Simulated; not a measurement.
**What strain does to BaO (rocksalt)**

BaO built on the rocksalt prototype, relaxed with r2SCAN in a PAW code. It is cubic, Fm-3m (No. 225); conventional cell a = 5.544 Å, 21.30 Å³ an atom. Ba is surrounded by 6 O at 2.77 Å; O is surrounded by 6 Ba at 2.77 Å.

The axes x, y and z are those of this cell:
```xyz
2
Lattice="0.0000 2.7719 2.7719 2.7719 0.0000 2.7719 2.7719 2.7719 0.0000" Properties=species:S:1:pos:R:3 pbc="T T T"
Ba    0.0000    0.0000    0.0000
O     2.7719    2.7719    2.7719
```

Unstrained: The PBE gap is direct at X: 2.050 eV. The r2SCAN gap is direct at X: 2.376 eV. HSE06 gives a direct gap of 3.322 eV at X. Meshes: PBE 8×8×8, r2SCAN 8×8×8, HSE06 6×6×6. Strains are changes of length per length. After each strain the atoms were relaxed again with r2SCAN within the symmetry that the strain leaves, so tilts or polar shifts that break it weren't tested; points keep the names that they have in the unstrained zone. Calculated for a static, non-magnetic cell.

Changes of the least gap in eV (an overlap counts as a negative gap):
```
                                                                   strain  volume change (%)  space group     PBE  r2SCAN   HSE06  energy rise, r2SCAN (meV/atom)
epitaxial +1.5 % in the plane normal to [111], free normal strain -1.28 %               +1.7         R-3m  +0.054  +0.055  +0.054                             3.8
                                             uniaxial -1.64 % along [111]               -1.6         R-3m  -0.055  -0.055  -0.056                             2.2
                                       biaxial -0.54 % in x and y, z held               -1.1       I4/mmm  -0.053  -0.053  -0.053                             0.7
```

Epitaxial +1.5 % in the plane normal to [111], free normal strain -1.28 %. HSE06: the gap goes from 3.322 to 3.376 eV (+0.054 eV). Stress change with r2SCAN, compression positive: xx -1.27, yy -1.27, zz -1.27, xy +0.61, xz +0.61, yz +0.61 GPa.

Uniaxial -1.64 % along [111], other directions held. HSE06: the gap goes from 3.322 to 3.266 eV (-0.056 eV). Stress change with r2SCAN, compression positive: xx +1.29, yy +1.29, zz +1.29, xy +0.36, xz +0.36, yz +0.36 GPa.

Biaxial -0.54 % in x and y, z held. HSE06: the gap goes from 3.322 to 3.269 eV (-0.053 eV). Stress change with r2SCAN, compression positive: xx +1.01, yy +1.01, zz +0.53 GPa.

The runs are scalar-relativistic, without spin-orbit coupling.

The meshes of the hybrids are coarse, so their gaps aren't converged to the digits shown.

Wall-clock times with 2 atoms in the input: PBE single point (4 runs), 0.89 to 1 s each; r2SCAN single point (4 runs), 1.7 to 2 s each; HSE06 single point (4 runs), 32 to 55 s each. They ran on 2 to 4 threads (processor not recorded). Launch command of the longest: `dft run input.yaml --threads 2 --pin off --max-ram 2211MiB --backend cpu --events-out ev --progress --plain --runs-dir out`. This isn't a like-for-like benchmark. The program was a development build.
